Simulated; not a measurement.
Input

```yaml
crystal:
  lattice:
    - [4.3913591619, 0.0, 0.0]
    - [-2.1956795809, 3.8030285913, 0.0]
    - [0.0, 0.0, 2.7519768987]
  atoms:
    - { symbol: Re, position: [0.0, 0.0, 1.0] }
    - { symbol: Re, position: [0.3333333333, 0.6666666667, 0.5] }
    - { symbol: Re, position: [0.6666666667, 0.3333333333, 0.5] }
hamiltonian:
  xc: revpbe
  pseudopotentials:
    kind: paw
    paw:
      Re: "pseudopotentials/Re.paw"
basis:
  ecutwfc: 420
  fft_grid_basis: typed
kpoints:
  mp_grid: { grid: [11, 11, 15], shift: [0, 0, 0] }
magnetization:
  spin_polarized: false
scf:
  occupations: { method: fermi_dirac, width: 0.1 }
```

Terminal output

```
Engine: dft, aarch64-unknown-linux-gnu
Pseudopotentials: kind: paw
Pseudopotential: Re, paw, valence charge 15, recommended cutoff 420 eV (normal) 
Functional definition: revPBE
  parameter kappa = 1.245
  parameter beta = 0.06672455060314922
  exchange = pbe_x(kappa = kappa, mu = beta*pi^2/3)
  correlation = pbe_c(beta = beta)
Crystal: 3 atoms, lattice volume = 45.959 Å³
Basis set: ecut = 420 eV, 915 PW (Γ)
Bands: 27, of which v1, the nominal top of the filled ones, is band 23 counted from 1 (22 counted from 0)
Symmetry: 24 space group operations
Space group: P6/mmm (ITA 191), of the structure as read, at distance tolerance 3.6e-5 Å
k-points: 128 of 1815
Non-local potential: Re, projectors of the file, l = 0: 3, l = 1: 2, l = 2: 2, l = 3: 1
PAW form: soft (Blöchl's): semilocal exchange-correlation on the pseudo side does not see the compensation charge
PAW frozen core: Re, regenerated for the run's functional, and the local potential with it (the file was generated under x = pbe(κ = 0.804, μ = 0.2195149727645171), c = pbe(β = 0.06672455060314922))
PAW one-centre angular grid: Re, 590 points (default); XC on 64 Gauss nodes
Initial density: superposition of atomic densities (neutral atoms: chi_scale 0, normalization atom), corrected by the library's trained network
Initial wavefunctions: pseudopotential atomic-orbital guess
Functional: x = revpbe(κ = 1.245, μ = 0.2195149727645171), c = pbe(β = 0.06672455060314922)
SCF iter   1: F=—  HF=-32631.359339 eV  |F-HF|=—  |Δ(HF+E_count)|=         —  Δρ=1.10e-2  dr2=6.83e-2  ethr=1.77e-3  ⟨swp⟩=5.0  Hψ=12524  notcnv=0
SCF iter   2: F=—  HF=-32631.360805 eV  |F-HF|=—  |Δ(HF+E_count)|=   1.47e-3  Δρ=7.12e-3  dr2=3.47e-2  ethr=1.52e-4  ⟨swp⟩=1.0  Hψ=4480  notcnv=0
SCF iter   3: F=—  HF=-32631.359225 eV  |F-HF|=—  |Δ(HF+E_count)|=   1.58e-3  Δρ=7.29e-4  dr2=1.14e-4  ethr=7.71e-5  ⟨swp⟩=2.0  Hψ=3942  notcnv=0
SCF iter   4: F=—  HF=-32631.359211 eV  |F-HF|=—  |Δ(HF+E_count)|=   1.36e-5  Δρ=2.04e-4  dr2=1.94e-5  ethr=2.52e-7  ⟨swp⟩=2.6  Hψ=6705  notcnv=0
SCF iter   5: F=—  HF=-32631.359209 eV  |F-HF|=—  |Δ(HF+E_count)|=   2.30e-6  Δρ=2.62e-5  dr2=1.83e-7  ethr=4.31e-8  ⟨swp⟩=3.0  Hψ=6439  notcnv=0
SCF iter   6: F=-32631.359209 eV  HF=-32631.359209 eV  |F-HF|=2.07e-9  |Δ(HF+E_count)|=   4.89e-8  Δρ=5.15e-6  dr2=3.63e-9  ethr=2.22e-10  ⟨swp⟩=2.0  Hψ=6855  notcnv=0
SCF 1 converged in 6 iterations: F = -32631.359209 eV  dr2 = 3.63e-9
SCF converged after 6 iterations
Free energy (F): -32631.359209 eV
Harris-Foulkes:  -32631.359209 eV  (|F-HF|=2.07e-9)
Internal energy: -32631.288370 eV  (E = F + TS)
E sigma→0 (E₀):  -32631.323790 eV
Entropy (-TS):   -0.070839 eV (-23.613 meV/atom)
Fermi energy:    23.013267 eV
--- Per-component energies (eV) ---
  E_band       = -258.609840
  E_kinetic    = 1620.142838
  E_local      = -2396.472768  (includes V_loc(G=0)·N_el)
  E_nonlocal   = 145.151035
  E_hartree    = 855.570963
  E_xc         = -1211.438154
  E_vxc        = -909.771255  (∫ρ·V_xc dr)
  E_paw        = -26003.810215  (= ΣΔE_a)
  E_vpaw       = -428.801220  (= ΣTr[D̂ρ^β])
  E_aug_tail   = -0.000205  (compensation charges beyond the density's cutoff)
  E_ewald      = -5640.391969
  E_core_change = -0.039894  (= ΣΔE_core)
  E_smearing   = -0.070839  (= −TS)
  E_closure    = -0.000000  (closes the sum)
  Σ components = -32631.359209   (vs F -32631.359209, Δ=0.00e0)
```

Launched by

```sh
dft run input.yaml --threads 2 --pin off --max-ram 5120MiB --backend cpu --events-out ev --progress --plain --runs-dir out
```

On 2 threads of Arm Neoverse V2 (shared host) this took about 2.7 s of wall time and 5.2 s of CPU time.
